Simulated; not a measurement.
All numbers below come from an electronic-structure code, DFT PBE, scalar-relativistic, plane waves, PAW. All cells share a 420 eV cutoff and Γ-centred k meshes spaced about 0.3 Å⁻¹ or finer (0.25 for metals, 2π included). No spin polarisation.

Temperature and zero-point effects are left out.

Two relaxed structures of LuSc:

A.

Space group Pmma (No. 51). a = 5.309 Å, b = 3.422 Å, c = 5.906 Å, α = 90.00°, β = 90.00°, γ = 90.00°
```tsv
atom	site	symmetry	x	y	z
Lu	2e	mm2	0.7500	0.0000	0.3287
Sc	2f	mm2	0.2500	0.5000	0.1643
```

B.

Space group R-3m:H (No. 166). a = 3.365 Å, b = 3.365 Å, c = 16.361 Å, α = 90.00°, β = 90.00°, γ = 120.00°
| atom | site | symmetry | x | y | z |
| --- | --- | --- | --- | --- | --- |
| Lu | 3a | -3m | 0.0000 | 0.0000 | 0.0000 |
| Sc | 3b | -3m | 0.6667 | 0.3333 | 0.8333 |

Question: Which form is favoured at zero pressure, and by what margin per atom?

Answer: A is lower, by 47 meV/atom. A has the AuCd (B19) type, space group Pmma (No. 51), 26.8 Å³/atom and no gap on its mesh; B has the CuPt (L1_1) type, space group R-3m (No. 166), 26.7 Å³/atom and no gap. In A, Lu is surrounded by 8 Sc at 3.30–3.45 Å and 4 Lu at 3.34–3.42 Å; Sc is surrounded by 4 Sc at 3.29–3.42 Å and 8 Lu at 3.30–3.45 Å. In B, Lu is surrounded by 6 Sc at 3.35 Å and 6 Lu at 3.36 Å; Sc is surrounded by 6 Lu at 3.35 Å and 6 Sc at 3.36 Å. Both come from trial cells of a structure search.

Trial moments fell under 0.15 μB along the way in Pmma and R-3m; another start might hold them. With atoms moved at random, A came back. B had no clear such test and can be a saddle point.

Wall time of the runs, where recorded: PBE single point (2 runs, 2 to 4 atoms), 8.6 to 46 s each on one thread; PBE cell relaxation (2 runs, 2 to 4 atoms), 2.5 to 2.7 min each on one thread; PBE phonon run, 4.7 min on 3 threads. They ran on Intel Xeon at 2.7 GHz. The times give a sense of scale, and aren't a controlled comparison. The hosts were shared, so the times are rough. The program was a development build.
